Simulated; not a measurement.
## Two states of K₂YVBr₆

```yaml
crystal:
  lattice:
    - [3.98692, 6.71948, -0.05807]
    - [-3.50243, 6.43976, 0.15161]
    - [-0.17506, 0.04509, 6.24465]
  atoms:
    - { symbol: Y, position: [0.99883, 0.00274, 0.98787] }
    - { symbol: V, position: [0.00836, 0.97908, 0.49687] }
    - { symbol: K, position: [0.33274, 0.34035, 0.75160] }
    - { symbol: K, position: [0.67148, 0.67539, 0.25209] }
    - { symbol: Br, position: [0.16817, 0.15727, 0.25991] }
    - { symbol: Br, position: [0.85050, 0.30834, 0.75889] }
    - { symbol: Br, position: [0.69638, 0.14383, 0.24581] }
    - { symbol: Br, position: [0.83022, 0.84666, 0.74454] }
    - { symbol: Br, position: [0.17724, 0.67470, 0.25948] }
    - { symbol: Br, position: [0.31528, 0.83738, 0.75035] }
```

Single point with PBE, with U_eff = 3.73 eV on atom 2 d (all-electron-ortho-atomic projectors). Cutoff 420 eV, PAW datasets, 3×3×3 (shifted by 0, 0, 0.5 steps) k mesh, fermi-dirac filling (width 0.1 eV). The cell carries a charge of +2 e on a uniform background.

State A: V2 up (collinear spin). State B: no moments (no spin polarisation).

Q: Which state is lower, and how do they differ?

A: State A is lower by 141.0 meV an atom at zero smearing.

```json
{"state": "A", "free energy (meV/atom)": "0.0", "largest moment in a small sphere (μB)": "1.86", "net moment (μB/cell)": "2.00", "gap on mesh (eV)": "1.78", "pressure (GPa)": "n/a", "largest force (eV/Å)": "5.89"}
{"state": "B", "free energy (meV/atom)": "141.0", "largest moment in a small sphere (μB)": "0.00", "net moment (μB/cell)": "0.00", "gap on mesh (eV)": "1.40", "pressure (GPa)": "n/a", "largest force (eV/Å)": "6.02"}
```

Origin: a cell with a point defect, so it need not be a known compound. Caveats: an odd or shifted mesh can miss the band edges, so this level's true gap may be smaller; atoms or cell far from equilibrium; charged cell with a uniform background.

Timing: of two timed runs behind this (inputs of 10 atoms), the shorter took 63 s of wall time and the longer 86 s, on 2 threads (processor not recorded). The program was a development build.
